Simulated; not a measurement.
All numbers below come from DFT PBE, scalar-relativistic, plane waves, PAW. All cells share a 420 eV cutoff and Γ-centred k meshes spaced about 0.3 Å⁻¹ or finer (0.25 for metals, 2π included). No spin polarisation in the final relaxations.

These are static total energies at zero pressure. All come from trial cells, and lower structures may exist.

Question: Order these relaxed structures of Be₃CdSe₄ by energy, lowest first, with the energy over the lowest of them.
A. Space group Pmn2_1 (No. 31), orthorhombic, a = 7.670 Å, b = 6.605 Å, c = 6.291 Å. Around Be on a site of symmetry m lie 4 Se at 2.23–2.28 Å; Be on a site of symmetry 1 has 4 Se at 2.24–2.31 Å; Cd has 4 Se at 2.63–2.64 Å; Se on a site of symmetry m has 3 Be at 2.27 Å and 1 Cd at 2.64 Å; 2 more sites not described.
B. Space group P-4m2 (No. 115), tetragonal, a = 3.785 Å, c = 11.166 Å. Around Be on a site of symmetry 2mm lie 4 Se at 2.26–2.28 Å; around Be on a site of symmetry -4m2 lie 4 Se at 2.27 Å; Cd has 4 Se at 2.63 Å; Se on its first site has 4 Be at 2.27–2.28 Å; 1 more site not described.
C. Space group P-43m (No. 215), cubic, a = 5.445 Å. Around Be lie 4 Se at 2.30 Å; Cd has 4 Se at 2.57 Å; Se has 3 Be at 2.30 Å and 1 Cd at 2.57 Å.

Answer: A (0 meV/atom), B (13 meV/atom), C (46 meV/atom). Forms: A Be and Cd ordered on wurtzite sites, Pmn2_1; B Be and Cd ordered on zinc blende sites, P-4m2; C Be and Cd ordered on zinc blende sites, P-43m. Counting Se atoms around Be and Cd (those within 1.25 times the shortest such distance or 1.15 times the sum of covalent radii): A has Be 4, Cd 4; B has Be 4, Cd 4; C has Be 4, Cd 4.

With atoms moved at random, Pmn2_1 and P-4m2 came back. Without a clear test, and held by symmetry: P-43m. Some structure types and database cells were kept out of the candidates from the start, so a known form may be missing.

Run times: 6 of the runs behind this (PBE cell relaxation; inputs of 8 to 16 atoms) took 11 s to 4.7 min of wall time each (median 52 s), on one thread of Intel Xeon 6975P-C (Granite Rapids). Launch command: `dft run input.yaml --threads 1 --pin off --max-ram 2560MiB --backend cpu --events-out ev --progress --plain --runs-dir out`. The hosts were shared, and the program was a development build.
